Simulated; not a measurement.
These are results of DFT PBE, scalar-relativistic, plane waves, PAW, not measurements. Settings: cutoff 420 eV, Γ-centred meshes spaced at most about 0.3 Å⁻¹, and about 0.25 Å⁻¹ or finer for metals (2π included), Gaussian smearing. Spin is collinear in cells that carry moments; the others ran without spin or lost their moments.

Each guess is relaxed in cell and atoms at zero pressure, on a coarse mesh first where it starts far from rest and then on a converged one. The steps can't lower the symmetry of the start, but it can rise. Energies are static (0 K, no zero-point motion).

Two unrelaxed guesses for Zr2Br:

A.

Space group I4/mmm (No. 139). a = 5.062 Å, b = 5.062 Å, c = 5.218 Å, α = 90.00°, β = 90.00°, γ = 90.00°
```
atom  site  symmetry       x       y       z
  Zr    4d      -4m2  0.0000  0.5000  0.2500
  Br    2b     4/mmm  0.0000  0.0000  0.5000
```

B.

Space group P6/mmm (No. 191). a = 4.706 Å, b = 4.706 Å, c = 3.159 Å, α = 90.00°, β = 90.00°, γ = 120.00°
```tsv
atom	site	symmetry	x	y	z
Zr	2d	-6m2	0.3333	0.6667	0.5000
Br	1a	6/mmm	0.0000	0.0000	0.0000
```

Task: Which guess leads to the lower structure, and by how much?

Result: A ends lower, by 293 meV/atom. A: I4/mmm at 22.3 Å³/atom → Fm-3m (anti-fluorite type) at 22.8 Å³/atom; B: P6/mmm at 20.2 Å³/atom → P6/mmm at 23.5 Å³/atom. Counting Br atoms around Zr (those within 1.25 times the shortest such distance or 1.15 times the sum of covalent radii), the end of A has Zr 4 and the end of B has Zr 6. End of A. Conventional cell: a = 6.496 Å. Zr is surrounded by 4 Br at 2.81 Å and 6 Zr at 3.25 Å; around Br lie 8 Zr at 2.81 Å. End of B. Conventional cell: a = 5.097 Å, c = 3.129 Å. Zr is surrounded by 3 Zr at 2.94 Å, 2 Zr at 3.13 Å and 6 Br at 3.33 Å; around Br lie 2 Br at 3.13 Å and 12 Zr at 3.33 Å.

Ends held by symmetry can be saddle points. Neither end is the lowest form computed: that has space group P-4m2 (No. 115) and lies 0.68 eV/atom below the better end. Even the lowest of the cells shown lies +0.28 eV/atom against the elements. In Fm-3m an odd number of electrons in the primitive cell allows no gap without spin; a larger cell or a magnetic state could open one. A magnetic state wasn't ruled out in cells without spin, among them Fm-3m. The magnetic state reached may not be the lowest. Some structure types and database cells were kept out of the candidates from the start, so a known form may be missing.
